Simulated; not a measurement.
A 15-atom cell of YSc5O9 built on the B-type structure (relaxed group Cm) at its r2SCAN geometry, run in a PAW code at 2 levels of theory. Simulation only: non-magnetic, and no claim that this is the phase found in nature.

The PBE+SOC input:
```yaml
crystal:
  lattice:
    - [6.7239226508, -1.6185570141, -0.0375280362]
    - [6.7239226508, 1.6185570141, -0.0375280362]
    - [-1.5100854453, 0.0, 7.9455598951]
  atoms:
    - { symbol: "Y", position: [0.3645599411, 0.3645599411, 0.5148595906] }
    - { symbol: Sc, position: [0.6345522299, 0.6345522299, 0.4844781417] }
    - { symbol: Sc, position: [0.9721002133, 0.9721002133, 0.1784627354] }
    - { symbol: Sc, position: [0.3061345547, 0.3061345547, 0.8685846479] }
    - { symbol: Sc, position: [0.6893755986, 0.6893755986, 0.135044746] }
    - { symbol: Sc, position: [0.0331018137, 0.0331018137, 0.8176418455] }
    - { symbol: O, position: [0.8754475654, 0.8754475654, 0.7316000831] }
    - { symbol: O, position: [0.1740749589, 0.1740749589, 0.9662080831] }
    - { symbol: O, position: [0.2066943396, 0.2066943396, 0.6224898223] }
    - { symbol: O, position: [0.5358450974, 0.5358450974, 0.6621721565] }
    - { symbol: O, position: [0.4714508656, 0.4714508656, 0.3341999885] }
    - { symbol: O, position: [0.5041799471, 0.5041799471, 0.0003491465] }
    - { symbol: O, position: [0.8262588658, 0.8262588658, 0.0364712185] }
    - { symbol: O, position: [0.7816633189, 0.7816633189, 0.3702250958] }
    - { symbol: O, position: [0.1245607001, 0.1245607001, 0.2772126987] }
kpoints:
  mp_grid: { grid: [8, 8, 4] }
  band_path:
    path:
      - [0.0, 0.0, 0.0]
      - [-0.2650412078, 0.2650412078, 0.0]
      - [0.2650412078, 0.7349587922, 0.0]
      - [0.5, 0.5, 0.0]
      - [0.5, 0.5, -0.5]
      - [0.2602344992, 0.7397655008, -0.5]
      - [-0.2602344992, 0.2602344992, -0.5]
      - [0.0, 0.0, -0.5]
      - [0.0, 0.5, -0.5]
    npoints: 1
hamiltonian:
  xc: pbe
scf:
  occupations: { method: fixed }
  n_extra_bands: 14
magnetization:
  noncollinear: true
  spin_orbit: true
output:
  forces: true
  stress: true
  eigenvalues: true
  write_density: true
  write_potential: true
  elf: true
  volumetric_format: npy
```

Main results, then, where recorded, the levels near the gap in eV from the Fermi energy (columns number the bands from 0), one row a point of the path (Γ, C, C₂, Y₂, M₂, D, D₂, A, L₂):
```
Crystal: 15 atoms, lattice volume = 172.760 Å³
Symmetry: 2 space group operations + 2 with time reversal
Magnetic group: BNS 8.33 (UNI 40)
```
```
Basis set: ecut = 420 eV, 3407 PW (Γ), FFT grids on a1−a2, a2, a3
k-points: 78 of 256 (time reversal used)
SCF 1 converged in 11 iterations: F = -19665.534137 eV  dr2 = 2.79e-8
Free energy (F): -19665.534137 eV
Fermi energy:    9.575674 eV
--- Forces (eV/Å), atoms counted from 1 ---
  atom   1  Y       0.02038      0.00000      0.00508
  atom   2  Sc    -0.01922      0.00000      0.00090
  atom   3  Sc    -0.00250      0.00000      0.00521
  atom   4  Sc      0.00266      0.00000      0.00387
  atom   5  Sc    -0.01036      0.00000    -0.00730
  atom   6  Sc    -0.00736      0.00000    -0.01558
  atom   7  O     -0.02820      0.00000    -0.03616
  atom   8  O       0.01930      0.00000    -0.01153
  atom   9  O     -0.01003      0.00000      0.02643
  atom  10  O       0.00388      0.00000    -0.02791
  atom  11  O     -0.03339      0.00000      0.04021
  atom  12  O     -0.00694      0.00000    -0.00641
  atom  13  O     -0.01958      0.00000      0.01395
  atom  14  O       0.05202      0.00000    -0.00660
  atom  15  O       0.03937      0.00000      0.01584
--- Stress (GPa, compression-positive) ---
        3.362861       0.000000      -0.027566
        0.000000       3.336872       0.000000
       -0.027566       0.000000       3.296338
  P = ⅓ Tr σ = 3.3320 GPa (33.320 kbar)
```

PBE+SOC gives an indirect gap of 3.54 eV, from Γ to Y₂; the least direct gap is 3.79 eV at Γ.

HSE06. Against the first input these blocks differ (the band path and keys that only write files left aside):
```yaml
kpoints:
  mp_grid: { grid: [6, 6, 2] }
hamiltonian:
  xc: hse06
scf:
  occupations: { method: fixed }
  n_extra_bands: 7
```
(magnetization left out)

```
Basis set: ecut = 420 eV, 3407 PW (Γ), FFT grids on a1−a2, a2, a3
k-points: 26 of 72 (time reversal used)
SCF 1 stopped early in 3 iterations: F = -19664.538194 eV  dr2 = 6.50e-4
Exchange kernel: α = 0.2500, screened, ω = 0.2079 Å⁻¹, Wigner–Seitz truncation, v(0) = 1042.4545 eV·Å³, q-mesh 6×6×2
SCF 2 stopped early in 8 iterations: F = -19667.815199 eV  dr2 = 9.44e-6
hybrid outer 1: dexx = +1.343e-1 eV, tail = 2.19e-4 eV
SCF 3 converged in 6 iterations: F = -19667.815262 eV  dr2 = 2.57e-9
hybrid outer 2: dexx = +9.088e-6 eV, tail = 7.24e-8 eV, Δε = 5.53e-3 eV, ΔF = 6.73e-3 eV/Å
Free energy (F): -19667.815263 eV
Fermi energy:    8.568549 eV
--- Forces (eV/Å), atoms counted from 1 ---
  atom   1  Y     -0.08217      0.00000    -0.06823
  atom   2  Sc      0.07539      0.00000      0.06890
  atom   3  Sc      0.01431      0.00000      0.03681
  atom   4  Sc    -0.05186      0.00000      0.00640
  atom   5  Sc      0.04498      0.00000      0.00377
  atom   6  Sc    -0.00694      0.00000    -0.02487
  atom   7  O       0.04631      0.00000    -0.00875
  atom   8  O     -0.01343      0.00000      0.02528
  atom   9  O       0.01757      0.00000    -0.03938
  atom  10  O     -0.03598      0.00000      0.03771
  atom  11  O     -0.00225      0.00000    -0.02965
  atom  12  O       0.00498      0.00000      0.00480
  atom  13  O       0.02544      0.00000    -0.04579
  atom  14  O       0.01846      0.00000      0.06389
  atom  15  O     -0.05486      0.00000    -0.03104
--- Stress (GPa, compression-positive) ---
       -0.922468       0.000000      -0.149901
        0.000000      -0.906867       0.000000
       -0.149901       0.000000      -0.951862
  P = ⅓ Tr σ = -0.9271 GPa (-9.271 kbar)
```
```tsv
band_56	band_57	band_58	band_59	band_60	band_61	band_62
-0.470	-0.428	-0.133	0.000	5.496	5.720	5.941
-0.792	-0.743	-0.507	-0.397	6.025	6.187	6.611
-0.792	-0.743	-0.507	-0.397	6.025	6.187	6.611
-0.684	-0.525	-0.466	-0.375	5.188	5.807	5.913
-0.561	-0.532	-0.399	-0.158	5.384	5.759	6.050
-0.817	-0.754	-0.691	-0.459	6.156	6.280	6.489
-0.817	-0.754	-0.691	-0.459	6.156	6.280	6.489
-0.733	-0.608	-0.200	-0.156	5.623	5.777	5.919
-1.055	-0.742	-0.694	-0.397	6.163	6.335	6.563
```

HSE06 gives an indirect gap of 5.19 eV, from Γ to Y₂; the least direct gap is 5.50 eV at Γ. With the atoms held, the mean pressure is -0.9 GPa (compression positive). The stress of a hybrid is loosely converged here.

Small level splittings and stresses of the hybrids carry the error of their coarser meshes.

Totals of different functionals, or with and without spin-orbit coupling, can't be compared.

Only the levels marked +SOC include spin-orbit coupling.

The meshes of the hybrids are coarse, so their gaps aren't converged to the digits shown.

Timing: 5 timed runs behind this (inputs of 15 atoms) took 9.8 s to 2.5 min of wall time each (median 50 s), on one NVIDIA H100 GPU, with 2 threads of AMD EPYC 7R13 (Zen 3). For example: PBE band structure, 11 s; r2SCAN relaxation, 50 s; PBE relaxation, 80 s; HSE06 single point, 2.5 min. This isn't a like-for-like benchmark. The hosts were shared, and the program was a development build.
